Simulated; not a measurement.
**Structures of Sr3Te: which is lowest?**

Plane-wave DFT with scalar-relativistic PAW potentials, cutoff 420 eV, Γ-centred meshes chosen by cell and gap, Gaussian smearing with energies taken to zero width. Every cell was relaxed (cell and atoms) in a run of its own, within the symmetry of its start. Functional: PBE.

Relaxed structures (starts from databases or built by putting these elements on another compound's sites):
A. Pm-3n, 8 atoms in the computed cell, a = 6.987 Å; sites (symmetry × multiplicity) Sr -4m.2 × 6, Te m-3. × 2; start: built
B. Pm-3m, 4 atoms in the computed cell, a = 5.490 Å; sites (symmetry × multiplicity) Sr 4/mm.m × 3, Te m-3m × 1; start: built

Problem. Rank them by energy. Could pressure change the order?

Solution.
| structure | group | E − E(lowest) (meV/atom) | V (Å³/atom) | gap on mesh (eV) |
| --- | --- | --- | --- | --- |
| B | Pm-3m | 0.0 | 41.37 | 0.00 |
| A | Pm-3n | 77 | 42.64 | 0.00 |

B is lowest, 77 meV/atom under A. The lowest is also the densest of these, so pressure wouldn't bring one of the others in at first order. Other structures may lie lower than all of these, and vibrations aren't counted.

Spin-orbit coupling is left out, which matters for the bands of heavy elements.

Run times: of two timed runs behind this (PBE cell relaxation; inputs of 4 to 8 atoms), the shorter took 46 s of wall time and the longer 91 s, on one thread of Arm Neoverse V2. Launch command: `dft run input.yaml --threads 1 --pin off --max-ram 2560MiB --backend cpu --events-out ev --progress --plain --runs-dir out`. The hosts were shared, so the times are rough. The program was a development build.
